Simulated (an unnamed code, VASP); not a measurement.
**One calculation of MnSn2, two programs**

```xyz
3
Lattice="-1.8173 1.8173 4.4581 1.8173 -1.8173 4.4581 1.8173 1.8173 -4.4581" Properties=species:S:1:pos:R:3 pbc="T T T"
Mn    0.0000    0.0000    0.0000
Sn    0.0000    0.0000    5.9292
Sn    0.0000    0.0000    2.9869
```

Alike in both runs: task single point; functional PBE; k mesh 8 × 8 × 8; occupations gaussian, width 0.1 eV; collinear spin.

|  | VASP | unnamed code |
| --- | --- | --- |
| version | VASP 6.6.1 | unnamed code |
| potentials or method | VASP PAW PBE potentials, release 64 (Mn_pv, Sn_d) | scalar-relativistic, plane waves, PAW |
| plane-wave cutoff (eV) | 520 | 420 |
| valence electrons in the cell | 41 | 43 |

The unnamed code gave:

```
gap on the k mesh at the Fermi level (eV)                     : none
pressure (GPa)                                                : 5.6
largest component of the traceless stress (GPa)               : 0.10
rms of the force components (eV/Å)                            : 0.372
net moment per atom (μB)                                      : 0.90
size of the moment on the site where the two differ most (μB) : 3.10
```

**Question.** What did VASP give for the same quantities?

**Answer.** gap on the k mesh at the Fermi level (eV): none; pressure (GPa): 5.6; largest component of the traceless stress (GPa): 0.12; rms of the force components (eV/Å): 0.371; net moment per atom (μB): 0.90; size of the moment on the site where the two differ most (μB): 3.05.

Site moments also hang on the region over which each program counts them. Atom by atom the forces differ by 0.001 eV/Å (rms over components). A gap of «none» marks a metal or a gap that the smearing closes. The two sets of potentials don't hold the same shells in valence.

Cost of the runs:

|  | VASP | unnamed code |
| --- | --- | --- |
| wall time | not given | 16 s |
| run on | 1 core | 1 thread |
| processor | AMD EPYC 7R13 (Zen 3) | Intel Xeon Platinum 8259CL (Skylake/Cascade Lake) |
| launch command | `mpirun -np 1 vasp_std > vasp.out` | `dft run input.yaml --threads 1 --pin off --max-ram 2560MiB --backend cpu --events-out ev --progress --plain --runs-dir out` |

Each time is that of a single run on a shared host, so it is rough. A run may also have computed things that aren't shown. The unnamed code was a development build.
